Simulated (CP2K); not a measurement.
Crystal: NbW.

```
CELL_PARAMETERS angstrom
3.78916 0.00000 0.00000
1.89458 3.28151 0.00000
1.89458 1.09384 3.09384
ATOMIC_POSITIONS crystal
Nb 0.00000 0.00000 0.00000
W 0.50000 0.50000 0.50000
```

The cell was built by a generator and needn't be a form met in nature.

Base run:

- Program: CP2K 2026.2
- Functional: AM05
- Potentials or basis: POTENTIAL_UZH Nb GTH-PBE-q13, W GTH-PBE-q14; TZVP-MOLOPT-PBE-GTH basis
- Density cutoff: 9184 eV
- k mesh: 9 × 9 × 9
- Occupations: fermi-dirac, width 0.05 eV
- Spin: no spin polarisation

Its results: band gap on the k mesh none (metal or under the smearing width); pressure -5.7 GPa.

Problem. After a change of settings the same cell gave: band gap on the k mesh none (metal or under the smearing width); pressure 2.4 GPa. Which change was it?
A. functional from AM05 to PBE
B. functional from AM05 to PBEsol
C. functional from AM05 to BLYP
D. functional from AM05 to RPBE

Solution. D.

RPBE binds less tightly than AM05, so the same cell stands under more pressure.

Caveats: the potentials were made for another functional, which shifts forces and pressure; the basis of atomic orbitals isn't converged, which shifts pressures, moduli and gaps.

Timing: 7 timed runs behind this (inputs of 2 atoms) took 1.7 to 4.6 min of wall time each (median 1.9 min), on one thread of Intel Xeon 6975P-C (Granite Rapids). Launch command: `OMP_NUM_THREADS=1 cp2k.psmp -i nbw_charges.inp -o nbw_charges.out`. The hosts were shared with other jobs.
